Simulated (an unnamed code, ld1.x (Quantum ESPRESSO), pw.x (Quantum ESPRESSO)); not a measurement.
# From atom to crystal: TM potential for Ca

calcium, norm-conserving Troullier–Martins (Kleinman–Bylander form), made with ld1.x (Quantum ESPRESSO) 7.5 (PBEsol, scalar-relativistic). Core [Ar], reference 3d0 4s0.5 4p0 (charge +1.5). Waves: 4p (bound, empty): rc 3.85 bohr; 3d (bound, empty): rc 3.05 bohr; 4s (bound): rc 2.70 bohr. Local part: the s channel. Core correction: Bessel-smoothed model core, default radius (core density twice the valence density).

Atomic tests: cutoffs needed: 6 Ry and 8 Ry (the cutoffs (Ry, on a coarse ladder) from which the occupation-weighted sum of valence levels, in a spherical-Bessel basis at the reference potential, stays within 10 and 1 mRy of its value at 400 Ry) The cutoffs count occupied waves only; the empty 3d level needs 25 Ry at the loose tolerance.; ghost test: no extra level below or beside the all-electron valence levels (p, d, s, f tested) (spherical-Bessel basis up to 400 Ry, 20 bohr box); largest excitation error: -94 meV (all-electron minus pseudo) for 3d1 4s0 4p0, out of 7 test configurations.

Crystal test: diamond Ca in pw.x 7.5, no spin, 8³ k-points, Fermi–Dirac smearing 0.01 Ry, cutoffs 50/200 Ry. The reference is all-electron LAPW (unnamed code) with the same functional, mesh and smearing; V0 and B0 come from Birch–Murnaghan fits to the pressures at five volumes. Errors are pseudo minus all-electron; Δ is the rms difference of the E(V) curves that follow from these fits, minima aligned, over ±6 % about the mean V0. Mesh and smearing are coarse, so the numbers serve the comparison and aren't converged zero-temperature values; the lattice is a test structure that the element need not adopt.

```json
{"V (Å³/atom)": "70.822", "P all-electron (GPa)": "0.24", "P pseudo (GPa)": "0.32"}
{"V (Å³/atom)": "72.685", "P all-electron (GPa)": "0.11", "P pseudo (GPa)": "0.18"}
{"V (Å³/atom)": "74.549", "P all-electron (GPa)": "-0.01", "P pseudo (GPa)": "0.05"}
{"V (Å³/atom)": "76.413", "P all-electron (GPa)": "-0.11", "P pseudo (GPa)": "-0.07"}
{"V (Å³/atom)": "78.276", "P all-electron (GPa)": "-0.21", "P pseudo (GPa)": "-0.17"}
```

All-electron: a0 = 8.414 Å (V0 = 74.45 Å³/atom), B0 = 4.5 GPa.

Pseudopotential: mean pressure error (GPa): +0.06; a0 (Å): 8.447; a0 error (%): +0.40; B0 error (%): +6.0; Δ (meV/atom): 0.9. The largest radius (3.85 bohr) exceeds half the bond length (3.44 bohr), so the spheres overlap, which is one possible source of error among others.

Q: At the middle volume, how do free energy and pressure move when the wave cutoff is lowered (ecutrho kept at four times it)?

A:

```
cutoff (Ry)  shift of F (meV/atom)  shift of P (GPa)
         22                  +14.3             -0.16
         30                   +0.4             -0.00
         40                   +0.1             +0.00
```

The run at the middle volume (29 k-points, 20 iterations) took about 76 s on one core of a shared host (Neoverse-V1, 32 threads, 247 GiB, load 21).
